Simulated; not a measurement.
Level of theory: DFT PBE, scalar-relativistic, plane waves, PAW. Settings: cutoff 420 eV, Γ-centred meshes spaced at most about 0.3 Å⁻¹, and about 0.25 Å⁻¹ or finer for metals (2π included), Gaussian smearing. No spin polarisation.

Temperature and zero-point effects are left out.

Compare these two cells of HfPd2N4, each relaxed at this level.

A.

```xyz
14
Lattice="0.0000 4.3823 4.3823 4.3823 0.0000 4.3823 4.3823 4.3823 0.0000" Properties=species:S:1:pos:R:3 pbc="T T T"
Hf    4.3823    4.3823    4.3823
Hf    6.5735    6.5735    6.5735
Pd    1.0956    3.2868    3.2868
Pd    3.2868    1.0956    3.2868
Pd    3.2868    3.2868    1.0956
Pd    1.0956    1.0956    1.0956
N     5.5789    3.1858    5.5789
N     3.1858    5.5789    5.5789
N     5.5789    5.5789    3.1858
N     3.1858    3.1858    3.1858
N     5.3769    7.7701    5.3769
N     7.7701    5.3769    5.3769
N     7.7701    7.7701    7.7701
N     5.3769    5.3769    7.7701
```

B.

```xyz
14
Lattice="-3.0853 3.2711 4.2183 3.0853 -3.2711 4.2183 3.0853 3.2711 -4.2183" Properties=species:S:1:pos:R:3 pbc="T T T"
Hf    3.0853    0.0000    0.0000
Hf    0.0000    0.0000    4.2183
Pd    3.0853    1.6355    3.0246
Pd    1.5426    1.6355   -2.1092
Pd    0.0000    1.6355    1.1937
Pd    1.5426   -1.6355    2.1092
N     3.0853   -0.1846    2.1846
N     1.4225    1.6355    4.2145
N     0.0000    0.1846    6.4029
N    -1.4225    1.6355    4.2145
N     3.0853    3.0864   -2.1846
N     1.6628    1.6355    0.0038
N     4.5078    1.6355    0.0038
N     0.0000    3.4557    2.0338
```

Question: Which placement of the atoms is lower in energy, and by how much?

Answer: A is lower, by 88 meV/atom. The two share one framework of sites and differ in which element sits where. A has the spinel type, space group Fd-3m (No. 227), 12.0 Å³/atom and a gap of 1.13 eV on its mesh; B has space group Imma (No. 74), 12.2 Å³/atom and no gap. Counting N atoms around Hf and Pd (those within 1.25 times the shortest such distance or 1.15 times the sum of covalent radii, 1.27 where that leaves under three; a slash parts the counts of unlike sites), A has Hf 4, Pd 6 and B has Hf 6, Pd 4/6. Even the lower one lies +0.25 eV/atom against the reference forms of the elements (uncorrected), so neither is stable at this level. In A, Hf has 4 N at 2.07 Å; Pd is surrounded by 6 N at 2.10 Å; N is surrounded by 1 Hf at 2.07 Å and 3 Pd at 2.10 Å. In B, around Hf lie 6 N at 2.17–2.19 Å, 4 Pd at 3.08 Å, 2 Hf at 3.27 Å and 2 Pd at 3.44 Å; Pd on a site of symmetry mm2 is surrounded by 4 N at 2.00–2.04 Å, 2 N at 3.34 Å, 2 Hf at 3.44 Å and 2 N at 3.54 Å; N on its first site is surrounded by 3 Pd at 2.00–2.12 Å and 1 Hf at 2.19 Å; 2 more sites not described. Both come from invented guesses. The lowest form computed isn't among them: it has space group I-42d (No. 122), 11.7 Å³/atom and lies 69 meV/atom below the best shown.

Spin–orbit coupling, which can matter for Hf, is left out. Kohn–Sham gaps at this level usually fall short of measured ones. Cells relaxed within their symmetry can be saddle points.
